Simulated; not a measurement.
Theory: DFT PBE, scalar-relativistic, plane waves, PAW. Settings: cutoff 420 eV, Γ-centred meshes spaced at most about 0.3 Å⁻¹, and about 0.25 Å⁻¹ or finer for metals (2π included), Gaussian smearing. No spin polarisation.

Each guess is relaxed in cell and atoms at zero pressure, on a coarse mesh first where it starts far from rest and then on a converged one. The steps can't lower the symmetry of the start, but it can rise. Energies are static (0 K, no zero-point motion).

Two unrelaxed guesses for In2Te2S:

A.

Space group P4/mmm (No. 123). a = 4.891 Å, b = 4.891 Å, c = 6.825 Å, α = 90.00°, β = 90.00°, γ = 90.00°
```json
{"atom": "In", "site": "2f", "symmetry": "mmm.", "x": "0.5000", "y": "0.0000", "z": "0.0000"}
{"atom": "Te", "site": "1a", "symmetry": "4/mmm", "x": "0.0000", "y": "0.0000", "z": "0.0000"}
{"atom": "Te", "site": "1d", "symmetry": "4/mmm", "x": "0.5000", "y": "0.5000", "z": "0.5000"}
{"atom": "S", "site": "1b", "symmetry": "4/mmm", "x": "0.0000", "y": "0.0000", "z": "0.5000"}
```

B.

Space group P-6m2 (No. 187). a = 4.570 Å, b = 4.570 Å, c = 9.041 Å, α = 90.00°, β = 90.00°, γ = 120.00°
| atom | site | symmetry | x | y | z |
| --- | --- | --- | --- | --- | --- |
| In | 2g | 3m. | 0.0000 | 0.0000 | 0.7037 |
| Te | 1f | -6m2 | 0.6667 | 0.3333 | 0.5000 |
| Te | 1c | -6m2 | 0.3333 | 0.6667 | 0.0000 |
| S | 1e | -6m2 | 0.6667 | 0.3333 | 0.0000 |

**Question.** Which guess leads to the lower structure, and by how much?

**Answer.** B ends lower, by 242 meV/atom. A: P4/mmm at 32.7 Å³/atom → P4/mmm at 34.6 Å³/atom; B: P-6m2 at 32.7 Å³/atom → P-6m2 at 30.2 Å³/atom. Counting S or Te atoms around In (for each partner element, those within 1.25 times its shortest distance or 1.15 times the sum of covalent radii, where it is the nearest in units of that sum or under 1.3), the end of A has In 2 and the end of B has In 6. End of A. Conventional cell: a = 5.934 Å, c = 4.915 Å. In is surrounded by 2 Te at 2.97 Å, 4 S at 3.85 Å and 4 Te at 3.85 Å; Te on its first site has 2 S at 2.46 Å and 4 In at 2.97 Å; around S lie 2 Te at 2.46 Å, 8 In at 3.85 Å and 4 Te at 4.20 Å; 1 more site not described. End of B. Conventional cell: a = 4.672 Å, c = 7.993 Å. In is surrounded by 3 Te at 3.25 Å, 3 S at 3.47 Å, 3 Te at 3.47 Å and 1 In at 3.63 Å; Te on its first site has 6 In at 3.25 Å; S has 3 Te at 2.70 Å and 6 In at 3.47 Å; 1 more site not described.

Ends held by symmetry can be saddle points. Neither end is the lowest form computed: that has space group P-3m1 (No. 164) and lies 278 meV/atom below the better end. Spin–orbit coupling, which can matter for Te, is left out. Some types were kept out of the candidates beforehand, so the set may lack a known form.
